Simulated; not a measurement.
Theory: DFT PBE, scalar-relativistic, plane waves, PAW. All cells share a 420 eV cutoff and Γ-centred k meshes spaced at most about 0.3 Å⁻¹ (2π included). No spin polarisation in the final relaxations.

All energies are static (0 K, no zero-point motion).

Compare these two cells of LiAlH4, each relaxed at this level.

1.

```yaml
crystal:
  lattice:
    - [5.09724, 0.00000, 0.00000]
    - [2.49264, 4.50216, 0.00000]
    - [0.03497, 0.05814, 8.86022]
  atoms:
    - { symbol: Li, position: [0.33762, 0.31997, 0.05629] }
    - { symbol: Li, position: [0.66147, 0.68125, 0.55566] }
    - { symbol: Al, position: [0.32865, 0.34990, 0.42812] }
    - { symbol: Al, position: [0.67148, 0.64960, 0.92655] }
    - { symbol: H, position: [0.43529, 0.26634, 0.25425] }
    - { symbol: H, position: [0.94792, 0.41661, 0.03142] }
    - { symbol: H, position: [0.37441, 0.62120, 0.96723] }
    - { symbol: H, position: [0.60243, 0.98706, 0.95872] }
    - { symbol: H, position: [0.54584, 0.07285, 0.53656] }
    - { symbol: H, position: [0.35311, 0.64120, 0.47834] }
    - { symbol: H, position: [0.98188, 0.42330, 0.44521] }
    - { symbol: H, position: [0.75989, 0.57072, 0.75035] }
```

2.

```yaml
crystal:
  lattice:
    - [5.57657, 0.00000, 0.00000]
    - [-2.78828, 4.82945, 0.00000]
    - [0.00000, 0.00000, 9.13071]
  atoms:
    - { symbol: Li, position: [0.66667, 0.33333, 0.05372] }
    - { symbol: Li, position: [0.33333, 0.66667, 0.55372] }
    - { symbol: Al, position: [0.66667, 0.33333, 0.42820] }
    - { symbol: Al, position: [0.33333, 0.66667, 0.92820] }
    - { symbol: H, position: [0.66667, 0.33333, 0.25092] }
    - { symbol: H, position: [0.49129, 0.98258, 0.98717] }
    - { symbol: H, position: [0.49129, 0.50871, 0.98717] }
    - { symbol: H, position: [0.01742, 0.50871, 0.98717] }
    - { symbol: H, position: [0.98258, 0.49129, 0.48717] }
    - { symbol: H, position: [0.50871, 0.49129, 0.48717] }
    - { symbol: H, position: [0.50871, 0.01742, 0.48717] }
    - { symbol: H, position: [0.33333, 0.66667, 0.75092] }
```

Task: Which would you expect to be lower, and how large is the difference?

Result: Cell 1 is lower, by 7 meV/atom. Cell 1 has space group P1 (No. 1), 16.9 Å³/atom and a gap of 5.64 eV on its mesh; cell 2 has space group P6_3mc (No. 186), 20.5 Å³/atom and a gap of 5.89 eV. The denser one is the lower, and pressure would at first widen the difference. In cell 1, Li on its first site is surrounded by 4 H at 1.81–1.82 Å; Al on its first site is surrounded by 4 H at 1.62–1.63 Å; H on its first site is surrounded by 1 Al at 1.62 Å and 1 Li at 1.81 Å; 9 more sites not described. In cell 2, Li is surrounded by 4 H at 1.80 Å; Al has 4 H at 1.62 Å; H on a site of symmetry 3m has 1 Al at 1.62 Å and 1 Li at 1.80 Å; 1 more site not described. Both come from invented guesses. The part of the Crystallography Open Database at hand lists LiAlH4 in space group No. 14, which no cell shown has.

Kohn–Sham gaps at this level usually fall short of measured ones. With hydrogen, zero-point motion can shift such differences by 10 meV/atom or more. Cells relaxed within their symmetry can be saddle points. The P1 cell of LiAlH4 came from shaking the P6_3mc one.

Cost: of two of the runs behind this (PBE cell relaxation; inputs of 12 atoms), the shorter took 42 s of wall time and the longer 3 min, on one thread of Arm Neoverse V1. Launch command: `dft run input.yaml --threads 1 --pin off --max-ram 2048MiB --backend cpu --events-out ev --progress --plain --runs-dir out`. The hosts were shared, and the program was a development build.
